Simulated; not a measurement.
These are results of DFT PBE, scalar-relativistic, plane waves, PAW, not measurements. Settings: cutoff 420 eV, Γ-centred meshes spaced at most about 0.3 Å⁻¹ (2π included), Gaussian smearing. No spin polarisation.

These are static total energies at zero pressure.

Two forms of Al₂GaSb₃ were relaxed alike.

A.

```
Al Ga Sb
1.0
     4.38590    0.00000    0.00000
    -2.19295    3.79830    0.00000
     0.00000    0.00000   21.67245
Al Ga Sb
4 2 6
Cartesian
  0.0000 0.0000 3.6147
  2.1929 1.2661 21.6699
  2.1929 1.2661 7.2283
  2.1929 1.2661 14.4470
  0.0000 0.0000 10.8457
  0.0000 0.0000 18.0670
  0.0000 0.0000 6.3187
  0.0000 0.0000 13.5441
  0.0000 0.0000 20.7655
  2.1929 1.2661 2.7032
  2.1929 1.2661 9.9344
  2.1929 1.2661 17.1550
```

B.

```
Al Ga Sb
1.0
     4.38607    0.00000    0.00000
    -2.19303    3.79845    0.00000
     0.00000    0.00000   21.67328
Al Ga Sb
4 2 6
Direct
  0.66667 0.33333 0.16654
  0.66667 0.33333 0.83342
  0.33333 0.66667 0.33342
  0.33333 0.66667 0.66655
  0.66667 0.33333 0.50036
  0.33333 0.66667 0.00036
  0.66667 0.33333 0.29143
  0.66667 0.33333 0.62482
  0.66667 0.33333 0.95832
  0.33333 0.66667 0.12483
  0.33333 0.66667 0.45832
  0.33333 0.66667 0.79143
```

Question: Which arrangement of the elements on these sites is preferred, and by what margin?

Answer: They are level within the accuracy (under 1 meV/atom apart). The two share one framework of sites and differ in which element sits where. A has Al and Ga ordered on wurtzite sites, space group P3m1 (No. 156), 30.1 Å³/atom and a gap of 0.26 eV on its mesh; B has Al and Ga ordered on wurtzite sites, space group P6_3mc (No. 186), 30.1 Å³/atom and a gap of 0.32 eV. Counting Sb atoms around Al and Ga (those within 1.25 times the shortest such distance or 1.15 times the sum of covalent radii, 1.27 where that leaves under three), A and B both have Al 4, Ga 4. Both come from invented guesses. The lowest form computed isn't among them: it has Al and Ga ordered on zinc blende sites, space group P3m1 (No. 156), 30.1 Å³/atom and lies 9 meV/atom below the best shown.

Spin–orbit coupling, which can matter for Sb, is left out. Kohn–Sham gaps at this level usually fall short of measured ones. The missing spin–orbit coupling can work the other way here. Cells relaxed within their symmetry can be saddle points.
